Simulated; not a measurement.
**ThOs2 (MgCu2 type): zero-pressure volume and bulk modulus with RPBE + D4**

Aim: take the cell of ThOs2 (MgCu2 type) to zero pressure with RPBE + D4, then fit an equation of state.

Program: an electronic-structure code. Level of theory: DFT RPBE + D4, scalar-relativistic, plane waves, PAW. These are calculated values, not measurements.

8 further runs of the same task are left out: 1 that didn't finish, 7 set aside as unsound or not needed.

## 1. The starting structure

The structure is cubic, space group Fd-3m (No. 227). Conventional cell: a = 7.715 Å, b = 7.715 Å, c = 7.715 Å, α = 90.00°, β = 90.00°, γ = 90.00°. Th (site symmetry -43m) has 12 Os at 3.20 Å and 4 Th at 3.34 Å as nearest neighbours. Os (site symmetry -3m) has 6 Os at 2.73 Å as nearest neighbours.

As a file:

```cif
data_structure
_symmetry_space_group_name_H-M 'P 1'
_symmetry_Int_Tables_number 1
_cell_length_a 5.4553
_cell_length_b 5.4553
_cell_length_c 5.4553
_cell_angle_alpha 60.000
_cell_angle_beta 60.000
_cell_angle_gamma 60.000
_cell_volume 114.80
loop_
_atom_site_label
_atom_site_type_symbol
_atom_site_fract_x
_atom_site_fract_y
_atom_site_fract_z
_atom_site_occupancy
Th1 Th 0.75000 0.75000 0.75000 1
Th2 Th 0.50000 0.50000 0.50000 1
Os1 Os 0.12500 0.12500 0.12500 1
Os2 Os 0.62500 0.12500 0.12500 1
Os3 Os 0.12500 0.62500 0.12500 1
Os4 Os 0.12500 0.12500 0.62500 1
```

An earlier run on this cell at PBE gave 0.65 GPa at 19.134 Å³/atom (6×6×6 mesh), a metal on this mesh.

## 2. At the given cell

input.yaml reads:

```yaml
crystal:
  lattice:
    - [0.0, 3.8575004176, 3.8575004176]
    - [3.8575004176, 0.0, 3.8575004176]
    - [3.8575004176, 3.8575004176, 0.0]
  atoms:
    - { symbol: Th, position: [0.75, 0.75, 0.75] }
    - { symbol: Th, position: [0.5, 0.5, 0.5] }
    - { symbol: Os, position: [0.125, 0.125, 0.125] }
    - { symbol: Os, position: [0.625, 0.125, 0.125] }
    - { symbol: Os, position: [0.125, 0.625, 0.125] }
    - { symbol: Os, position: [0.125, 0.125, 0.625] }
basis:
  ecutwfc: 420
  ecutrho_ratio: 4
kpoints:
  mp_grid: { grid: [6, 6, 6] }
hamiltonian:
  xc: rpbe
  dispersion: d4
scf:
  occupations: { method: gaussian, width: 0.05 }
output:
  forces: true
  stress: true
  eigenvalues: true
```

Command:

```sh
$ dft run input.yaml --threads 8 --pin off --max-ram 12288MiB --backend cpu --events-out ev --progress --plain --runs-dir out
```

The program printed, shortened:

```text
Warning: RAYON_NUM_THREADS=8 ignored (pool sized by the plan → 8); use --threads N
[...]
Pseudopotentials: kind: paw
Pseudopotential: Th, paw, valence charge 12, recommended cutoff 420 eV (normal), Th.paw
Pseudopotential: Os, paw, valence charge 16, recommended cutoff 420 eV (normal), Os.paw
Functional definition: RPBE
[...]
Crystal: 6 atoms, lattice volume = 114.802 Å³
Basis set: ecut = 420 eV, 2229 PW (Γ), exchange–correlation on 80×80×80 points (8 copies of the dense FFT grid, shifted against one another)
Bands: 53, of which v1, the nominal top of the filled ones, is band 44 counted from 1 (43 counted from 0)
Symmetry: 48 space group operations
Space group: Fd-3m (ITA 227), of the structure as read, at distance tolerance 4.9e-5 Å
k-points: 16 of 216
[...]
SCF iter   1: F=—  HF=-72102.452500 eV  |F-HF|=—  |Δ(HF+E_count)|=         —  Δρ=3.33e-3  dr2=7.96e-3  ethr=1.77e-3  ⟨swp⟩=6.3  Hψ=3073  notcnv=0  defer=1
[...]
SCF iter   8: F=-72102.462730 eV  HF=-72102.462730 eV  |F-HF|=1.79e-9  |Δ(HF+E_count)|=   1.73e-8  Δρ=1.51e-6  dr2=2.57e-9  ethr=1.14e-10  ⟨swp⟩=9.6  Hψ=3075  notcnv=0
[...]
SCF converged after 8 iterations
Free energy (F): -72102.462730 eV
[...]
E sigma→0 (E₀):  -72102.458915 eV
Entropy (-TS):   -0.007630 eV (-1.272 meV/atom)
Fermi energy:    21.281686 eV
[...]
--- Forces (eV/Å), atoms counted from 1 ---
  atom   1  Th    -0.00000000     0.00000000     0.00000000
  atom   2  Th     0.00000000    -0.00000000    -0.00000000
  atom   3  Os     0.00000000    -0.00000000     0.00000000
  atom   4  Os     0.00000000     0.00000000     0.00000000
  atom   5  Os     0.00000000    -0.00000000    -0.00000000
  atom   6  Os     0.00000000    -0.00000000    -0.00000000
[...]
--- Stress (GPa, compression-positive) ---
       -5.579252       0.000000      -0.000000
        0.000000      -5.579252      -0.000000
        0.000000       0.000000      -5.579252
  P = ⅓ Tr σ = -5.5793 GPa (-55.793 kbar)
--- Band table (eV; the first three rows and the last of 16) ---
[...]
```

Wall time 1 s (8 threads of Arm Neoverse V2, shared host); peak memory 0.63 GiB.

Read off: volume 19.134 Å³/atom, pressure -5.58 GPa, metallic.

## 3. Stepping to 18.422 Å³/atom

input.yaml: that of step 2 with these lines changed.

```diff
@@ -2,5 +2,5 @@
   lattice:
-    - [0.0, 3.8575004176, 3.8575004176]
-    - [3.8575004176, 0.0, 3.8575004176]
-    - [3.8575004176, 3.8575004176, 0.0]
+    - [0.0, 3.8090682884, 3.8090682884]
+    - [3.8090682884, 0.0, 3.8090682884]
+    - [3.8090682884, 3.8090682884, 0.0]
   atoms:
```

Command:

```sh
$ dft run input.yaml --threads 8 --pin off --max-ram 12288MiB --backend cpu --events-out ev --progress --plain --runs-dir out
```

The program printed, shortened:

```text
Warning: RAYON_NUM_THREADS=8 ignored (pool sized by the plan → 8); use --threads N
[...]
Pseudopotentials: kind: paw
Pseudopotential: Th, paw, valence charge 12, recommended cutoff 420 eV (normal), Th.paw
Pseudopotential: Os, paw, valence charge 16, recommended cutoff 420 eV (normal), Os.paw
Functional definition: RPBE
[...]
Crystal: 6 atoms, lattice volume = 110.532 Å³
Basis set: ecut = 420 eV, 2109 PW (Γ), exchange–correlation on 80×80×80 points (8 copies of the dense FFT grid, shifted against one another)
Bands: 53, of which v1, the nominal top of the filled ones, is band 44 counted from 1 (43 counted from 0)
Symmetry: 48 space group operations
Space group: Fd-3m (ITA 227), of the structure as read, at distance tolerance 4.8e-5 Å
k-points: 16 of 216
[...]
SCF iter   1: F=—  HF=-72102.499951 eV  |F-HF|=—  |Δ(HF+E_count)|=         —  Δρ=3.29e-3  dr2=8.93e-3  ethr=1.77e-3  ⟨swp⟩=6.2  Hψ=3069  notcnv=0  defer=1
[...]
SCF iter   7: F=-72102.505310 eV  HF=-72102.505310 eV  |F-HF|=1.30e-9  |Δ(HF+E_count)|=   6.44e-8  Δρ=1.56e-6  dr2=2.53e-9  ethr=1.14e-10  ⟨swp⟩=9.4  Hψ=3154  notcnv=0
[...]
SCF converged after 7 iterations
Free energy (F): -72102.505310 eV
[...]
E sigma→0 (E₀):  -72102.501689 eV
Entropy (-TS):   -0.007244 eV (-1.207 meV/atom)
Fermi energy:    22.209407 eV
[...]
--- Forces (eV/Å), atoms counted from 1 ---
  atom   1  Th     0.00000000     0.00000000     0.00000000
  atom   2  Th     0.00000000     0.00000000     0.00000000
  atom   3  Os     0.00000000    -0.00000000    -0.00000000
  atom   4  Os     0.00000000     0.00000000     0.00000000
  atom   5  Os     0.00000000    -0.00000000     0.00000000
  atom   6  Os     0.00000000    -0.00000000     0.00000000
[...]
--- Stress (GPa, compression-positive) ---
        2.661845      -0.000000       0.000000
        0.000000       2.661845       0.000000
       -0.000000       0.000000       2.661845
  P = ⅓ Tr σ = 2.6618 GPa (26.618 kbar)
--- Band table (eV; the first three rows and the last of 16) ---
[...]
```

Wall time 0.97 s (8 threads of Arm Neoverse V2, shared host); peak memory 0.62 GiB.

In short: volume 18.422 Å³/atom, pressure 2.66 GPa, metallic.

## 4. Stepping to 18.636 Å³/atom

input.yaml: that of step 3 with these lines changed.

```diff
@@ -2,5 +2,5 @@
   lattice:
-    - [0.0, 3.8090682884, 3.8090682884]
-    - [3.8090682884, 0.0, 3.8090682884]
-    - [3.8090682884, 3.8090682884, 0.0]
+    - [0.0, 3.8237625195, 3.8237625195]
+    - [3.8237625195, 0.0, 3.8237625195]
+    - [3.8237625195, 3.8237625195, 0.0]
   atoms:
```

Command:

```sh
$ dft run input.yaml --threads 8 --pin off --max-ram 12288MiB --backend cpu --events-out ev --progress --plain --runs-dir out
```

The program printed, shortened:

```text
Warning: RAYON_NUM_THREADS=8 ignored (pool sized by the plan → 8); use --threads N
[...]
Pseudopotentials: kind: paw
Pseudopotential: Th, paw, valence charge 12, recommended cutoff 420 eV (normal), Th.paw
Pseudopotential: Os, paw, valence charge 16, recommended cutoff 420 eV (normal), Os.paw
Functional definition: RPBE
[...]
Crystal: 6 atoms, lattice volume = 111.816 Å³
Basis set: ecut = 420 eV, 2133 PW (Γ), exchange–correlation on 80×80×80 points (8 copies of the dense FFT grid, shifted against one another)
Bands: 53, of which v1, the nominal top of the filled ones, is band 44 counted from 1 (43 counted from 0)
Symmetry: 48 space group operations
Space group: Fd-3m (ITA 227), of the structure as read, at distance tolerance 4.8e-5 Å
k-points: 16 of 216
[...]
SCF iter   1: F=—  HF=-72102.509934 eV  |F-HF|=—  |Δ(HF+E_count)|=         —  Δρ=3.23e-3  dr2=7.97e-3  ethr=1.77e-3  ⟨swp⟩=6.2  Hψ=3068  notcnv=0
[...]
SCF iter   7: F=-72102.515903 eV  HF=-72102.515903 eV  |F-HF|=1.27e-8  |Δ(HF+E_count)|=   1.49e-7  Δρ=3.65e-6  dr2=1.73e-8  ethr=1.14e-10  ⟨swp⟩=8.5  Hψ=3500  notcnv=0
[...]
SCF converged after 7 iterations
Free energy (F): -72102.515903 eV
[...]
E sigma→0 (E₀):  -72102.512230 eV
Entropy (-TS):   -0.007345 eV (-1.224 meV/atom)
Fermi energy:    21.923088 eV
[...]
--- Forces (eV/Å), atoms counted from 1 ---
  atom   1  Th    -0.00000000    -0.00000000     0.00000000
  atom   2  Th     0.00000000     0.00000000    -0.00000000
  atom   3  Os     0.00000000    -0.00000000     0.00000000
  atom   4  Os     0.00000000     0.00000000     0.00000000
  atom   5  Os     0.00000000    -0.00000000    -0.00000000
  atom   6  Os     0.00000000    -0.00000000    -0.00000000
[...]
--- Stress (GPa, compression-positive) ---
        0.004272      -0.000000      -0.000000
        0.000000       0.004272       0.000000
       -0.000000       0.000000       0.004272
  P = ⅓ Tr σ = 0.0043 GPa (0.043 kbar)
--- Band table (eV; the first three rows and the last of 16) ---
[...]
```

Run time: 0.99 s. Hardware: 8 threads of Arm Neoverse V2, shared host; peak memory 0.62 GiB.

In short: volume 18.636 Å³/atom, pressure 0.00 GPa, metallic.

## 5. Volume × 0.98 of the new zero

input.yaml: that of step 4 with these lines changed.

```diff
@@ -2,5 +2,5 @@
   lattice:
-    - [0.0, 3.8237625195, 3.8237625195]
-    - [3.8237625195, 0.0, 3.8237625195]
-    - [3.8237625195, 3.8237625195, 0.0]
+    - [0.0, 3.7980989105, 3.7980989105]
+    - [3.7980989105, 0.0, 3.7980989105]
+    - [3.7980989105, 3.7980989105, 0.0]
   atoms:
```

Command:

```sh
$ dft run input.yaml --threads 8 --pin off --max-ram 12288MiB --backend cpu --events-out ev --progress --plain --runs-dir out
```

The program printed, shortened:

```text
Warning: RAYON_NUM_THREADS=8 ignored (pool sized by the plan → 8); use --threads N
[...]
Pseudopotentials: kind: paw
Pseudopotential: Th, paw, valence charge 12, recommended cutoff 420 eV (normal), Th.paw
Pseudopotential: Os, paw, valence charge 16, recommended cutoff 420 eV (normal), Os.paw
Functional definition: RPBE
[...]
Crystal: 6 atoms, lattice volume = 109.579 Å³
Basis set: ecut = 420 eV, 2109 PW (Γ), exchange–correlation on 72×72×72 points (8 copies of the dense FFT grid, shifted against one another)
Bands: 53, of which v1, the nominal top of the filled ones, is band 44 counted from 1 (43 counted from 0)
Symmetry: 48 space group operations
Space group: Fd-3m (ITA 227), of the structure as read, at distance tolerance 4.8e-5 Å
k-points: 16 of 216
[...]
SCF iter   1: F=—  HF=-72102.478332 eV  |F-HF|=—  |Δ(HF+E_count)|=         —  Δρ=3.33e-3  dr2=9.78e-3  ethr=1.77e-3  ⟨swp⟩=6.3  Hψ=3064  notcnv=0  defer=1
[...]
SCF iter   7: F=-72102.483418 eV  HF=-72102.483418 eV  |F-HF|=2.91e-11  |Δ(HF+E_count)|=   2.57e-8  Δρ=7.11e-7  dr2=2.93e-10  ethr=1.14e-10  ⟨swp⟩=9.1  Hψ=3125  notcnv=0
[...]
SCF converged after 7 iterations
Free energy (F): -72102.483418 eV
[...]
E sigma→0 (E₀):  -72102.479828 eV
Entropy (-TS):   -0.007181 eV (-1.197 meV/atom)
Fermi energy:    22.426007 eV
[...]
--- Forces (eV/Å), atoms counted from 1 ---
  atom   1  Th     0.00000000    -0.00000000    -0.00000000
  atom   2  Th    -0.00000000    -0.00000000     0.00000000
  atom   3  Os     0.00000000    -0.00000000     0.00000000
  atom   4  Os     0.00000000    -0.00000000    -0.00000000
  atom   5  Os     0.00000000    -0.00000000     0.00000000
  atom   6  Os     0.00000000    -0.00000000     0.00000000
[...]
--- Stress (GPa, compression-positive) ---
        4.738462       0.000000       0.000000
        0.000000       4.738462       0.000000
        0.000000      -0.000000       4.738462
  P = ⅓ Tr σ = 4.7385 GPa (47.385 kbar)
--- Band table (eV; the first three rows and the last of 16) ---
[...]
```

It took 0.94 s on 8 threads of Arm Neoverse V2, shared host; peak memory 0.62 GiB.

This gives: volume 18.263 Å³/atom, pressure 4.74 GPa, metallic.

## 6. Volume × 1.02 of the new zero

input.yaml: that of step 5 with these lines changed.

```diff
@@ -2,5 +2,5 @@
   lattice:
-    - [0.0, 3.7980989105, 3.7980989105]
-    - [3.7980989105, 0.0, 3.7980989105]
-    - [3.7980989105, 3.7980989105, 0.0]
+    - [0.0, 3.8490861881, 3.8490861881]
+    - [3.8490861881, 0.0, 3.8490861881]
+    - [3.8490861881, 3.8490861881, 0.0]
   atoms:
```

Command:

```sh
$ dft run input.yaml --threads 8 --pin off --max-ram 12288MiB --backend cpu --events-out ev --progress --plain --runs-dir out
```

The program printed, shortened:

```text
Warning: RAYON_NUM_THREADS=8 ignored (pool sized by the plan → 8); use --threads N
[...]
Pseudopotentials: kind: paw
Pseudopotential: Th, paw, valence charge 12, recommended cutoff 420 eV (normal), Th.paw
Pseudopotential: Os, paw, valence charge 16, recommended cutoff 420 eV (normal), Os.paw
Functional definition: RPBE
[...]
Crystal: 6 atoms, lattice volume = 114.052 Å³
Basis set: ecut = 420 eV, 2229 PW (Γ), exchange–correlation on 80×80×80 points (8 copies of the dense FFT grid, shifted against one another)
Bands: 53, of which v1, the nominal top of the filled ones, is band 44 counted from 1 (43 counted from 0)
Symmetry: 48 space group operations
Space group: Fd-3m (ITA 227), of the structure as read, at distance tolerance 4.8e-5 Å
k-points: 16 of 216
[...]
SCF iter   1: F=—  HF=-72102.479583 eV  |F-HF|=—  |Δ(HF+E_count)|=         —  Δρ=3.21e-3  dr2=7.10e-3  ethr=1.77e-3  ⟨swp⟩=6.2  Hψ=3061  notcnv=0  defer=1
[...]
SCF iter   8: F=-72102.485742 eV  HF=-72102.485742 eV  |F-HF|=1.16e-10  |Δ(HF+E_count)|=   2.13e-8  Δρ=9.33e-7  dr2=4.90e-10  ethr=1.14e-10  ⟨swp⟩=9.5  Hψ=2977  notcnv=0
[...]
SCF converged after 8 iterations
Free energy (F): -72102.485742 eV
[...]
E sigma→0 (E₀):  -72102.481966 eV
Entropy (-TS):   -0.007552 eV (-1.259 meV/atom)
Fermi energy:    21.439635 eV
[...]
--- Forces (eV/Å), atoms counted from 1 ---
  atom   1  Th     0.00000000    -0.00000000     0.00000000
  atom   2  Th     0.00000000     0.00000000    -0.00000000
  atom   3  Os     0.00000000    -0.00000000     0.00000000
  atom   4  Os     0.00000000     0.00000000     0.00000000
  atom   5  Os     0.00000000    -0.00000000    -0.00000000
  atom   6  Os     0.00000000    -0.00000000    -0.00000000
[...]
--- Stress (GPa, compression-positive) ---
       -4.251454       0.000000       0.000000
        0.000000      -4.251454       0.000000
       -0.000000       0.000000      -4.251454
  P = ⅓ Tr σ = -4.2515 GPa (-42.515 kbar)
--- Band table (eV; the first three rows and the last of 16) ---
[...]
```

Run time: 1 s. Hardware: 8 threads of Arm Neoverse V2, shared host; peak memory 0.63 GiB.

Read off: volume 19.009 Å³/atom, pressure -4.25 GPa, metallic.

## 7. Volume × 1.04 of the new zero

input.yaml: that of step 6 with these lines changed.

```diff
@@ -2,5 +2,5 @@
   lattice:
-    - [0.0, 3.8490861881, 3.8490861881]
-    - [3.8490861881, 0.0, 3.8490861881]
-    - [3.8490861881, 3.8490861881, 0.0]
+    - [0.0, 3.8740809546, 3.8740809546]
+    - [3.8740809546, 0.0, 3.8740809546]
+    - [3.8740809546, 3.8740809546, 0.0]
   atoms:
```

Command:

```sh
$ dft run input.yaml --threads 8 --pin off --max-ram 12288MiB --backend cpu --events-out ev --progress --plain --runs-dir out
```

The program printed, shortened:

```text
Warning: RAYON_NUM_THREADS=8 ignored (pool sized by the plan → 8); use --threads N
[...]
Pseudopotentials: kind: paw
Pseudopotential: Th, paw, valence charge 12, recommended cutoff 420 eV (normal), Th.paw
Pseudopotential: Os, paw, valence charge 16, recommended cutoff 420 eV (normal), Os.paw
Functional definition: RPBE
[...]
Crystal: 6 atoms, lattice volume = 116.288 Å³
Basis set: ecut = 420 eV, 2229 PW (Γ), exchange–correlation on 80×80×80 points (8 copies of the dense FFT grid, shifted against one another)
Bands: 53, of which v1, the nominal top of the filled ones, is band 44 counted from 1 (43 counted from 0)
Symmetry: 48 space group operations
Space group: Fd-3m (ITA 227), of the structure as read, at distance tolerance 4.9e-5 Å
k-points: 16 of 216
[...]
SCF iter   1: F=—  HF=-72102.391292 eV  |F-HF|=—  |Δ(HF+E_count)|=         —  Δρ=3.23e-3  dr2=6.90e-3  ethr=1.77e-3  ⟨swp⟩=6.6  Hψ=3082  notcnv=0
[...]
SCF iter   8: F=-72102.399189 eV  HF=-72102.399189 eV  |F-HF|=2.16e-8  |Δ(HF+E_count)|=   6.50e-8  Δρ=4.47e-6  dr2=2.74e-8  ethr=1.14e-10  ⟨swp⟩=8.1  Hψ=3303  notcnv=0
[...]
SCF converged after 8 iterations
Free energy (F): -72102.399189 eV
[...]
E sigma→0 (E₀):  -72102.395292 eV
Entropy (-TS):   -0.007793 eV (-1.299 meV/atom)
Fermi energy:    20.974241 eV
[...]
--- Forces (eV/Å), atoms counted from 1 ---
  atom   1  Th    -0.00000000     0.00000000     0.00000000
  atom   2  Th     0.00000000    -0.00000000    -0.00000000
  atom   3  Os     0.00000000     0.00000000    -0.00000000
  atom   4  Os     0.00000000    -0.00000000    -0.00000000
  atom   5  Os     0.00000000    -0.00000000    -0.00000000
  atom   6  Os     0.00000000    -0.00000000     0.00000000
[...]
--- Stress (GPa, compression-positive) ---
       -8.074706      -0.000000       0.000000
        0.000000      -8.074706      -0.000000
       -0.000000       0.000000      -8.074706
  P = ⅓ Tr σ = -8.0747 GPa (-80.747 kbar)
--- Band table (eV; the first three rows and the last of 16) ---
[...]
```

Wall time 1.1 s (8 threads of Arm Neoverse V2, shared host); peak memory 0.64 GiB.

Read off: volume 19.381 Å³/atom, pressure -8.07 GPa, metallic.

## 8. Volume × 1.06 of the new zero

input.yaml: that of step 7 with these lines changed.

```diff
@@ -2,5 +2,5 @@
   lattice:
-    - [0.0, 3.8740809546, 3.8740809546]
-    - [3.8740809546, 0.0, 3.8740809546]
-    - [3.8740809546, 3.8740809546, 0.0]
+    - [0.0, 3.8987572948, 3.8987572948]
+    - [3.8987572948, 0.0, 3.8987572948]
+    - [3.8987572948, 3.8987572948, 0.0]
   atoms:
```

Command:

```sh
$ dft run input.yaml --threads 8 --pin off --max-ram 12288MiB --backend cpu --events-out ev --progress --plain --runs-dir out
```

The program printed, shortened:

```text
Warning: RAYON_NUM_THREADS=8 ignored (pool sized by the plan → 8); use --threads N
[...]
Pseudopotentials: kind: paw
Pseudopotential: Th, paw, valence charge 12, recommended cutoff 420 eV (normal), Th.paw
Pseudopotential: Os, paw, valence charge 16, recommended cutoff 420 eV (normal), Os.paw
Functional definition: RPBE
[...]
Crystal: 6 atoms, lattice volume = 118.525 Å³
Basis set: ecut = 420 eV, 2277 PW (Γ), exchange–correlation on 80×80×80 points (8 copies of the dense FFT grid, shifted against one another)
Bands: 53, of which v1, the nominal top of the filled ones, is band 44 counted from 1 (43 counted from 0)
Symmetry: 48 space group operations
Space group: Fd-3m (ITA 227), of the structure as read, at distance tolerance 4.9e-5 Å
k-points: 16 of 216
[...]
SCF iter   1: F=—  HF=-72102.255303 eV  |F-HF|=—  |Δ(HF+E_count)|=         —  Δρ=3.26e-3  dr2=7.53e-3  ethr=1.77e-3  ⟨swp⟩=6.6  Hψ=3071  notcnv=0
[...]
SCF iter   7: F=-72102.262104 eV  HF=-72102.262104 eV  |F-HF|=1.79e-9  |Δ(HF+E_count)|=   2.93e-8  Δρ=2.58e-6  dr2=8.25e-9  ethr=1.03e-10  ⟨swp⟩=2.2  Hψ=2803  notcnv=0
[...]
SCF converged after 7 iterations
Free energy (F): -72102.262104 eV
[...]
E sigma→0 (E₀):  -72102.258073 eV
Entropy (-TS):   -0.008063 eV (-1.344 meV/atom)
Fermi energy:    20.525774 eV
[...]
--- Forces (eV/Å), atoms counted from 1 ---
  atom   1  Th    -0.00000000    -0.00000000     0.00000000
  atom   2  Th    -0.00000000     0.00000000    -0.00000000
  atom   3  Os     0.00000000    -0.00000000     0.00000000
  atom   4  Os     0.00000000    -0.00000000     0.00000000
  atom   5  Os     0.00000000    -0.00000000     0.00000000
  atom   6  Os     0.00000000    -0.00000000     0.00000000
[...]
--- Stress (GPa, compression-positive) ---
      -11.511253       0.000000      -0.000000
       -0.000000     -11.511253      -0.000000
        0.000000      -0.000000     -11.511253
  P = ⅓ Tr σ = -11.5113 GPa (-115.113 kbar)
--- Band table (eV; the first three rows and the last of 16) ---
[...]
```

Wall time 1.2 s (8 threads of Arm Neoverse V2, shared host); peak memory 0.64 GiB.

This gives: volume 19.754 Å³/atom, pressure -11.51 GPa, no gap.

## 9. Energy and pressure against volume

Energies have the smearing extrapolated to zero and count from the lowest point.

```csv
volume (Å³/atom),energy (meV/atom),pressure (GPa)
18.263,5.40,4.74
18.636,0.00,0.00
19.009,5.04,-4.25
19.381,19.49,-8.07
19.754,42.36,-11.51
```

volume (Å³/atom), energy (meV/atom) and a bar:
```
    18.26        5.4 ####
    18.64        0.0 
    19.01        5.0 ####
    19.38       19.5 ##############
    19.75       42.4 ##############################
```

## 10. Results

| quantity | value |
| --- | --- |
| V0 | 18.636 Å³/atom |
| B0 | 224 GPa |
| gap on the mesh | none (metal) |
| dispersion energy | -1124 meV/atom |
| time in all | 7.2 s |

In words: RPBE + D4 puts the minimum at 18.64 Å³/atom, -2.6 % from the cell given, which stood at 0.6 GPa under PBE, with a bulk modulus of 224 GPa. The PAW datasets were made for PBE. Spin–orbit coupling is left out, though the cell holds Th; in elements this heavy it can shift levels and gaps by tenths of an eV.
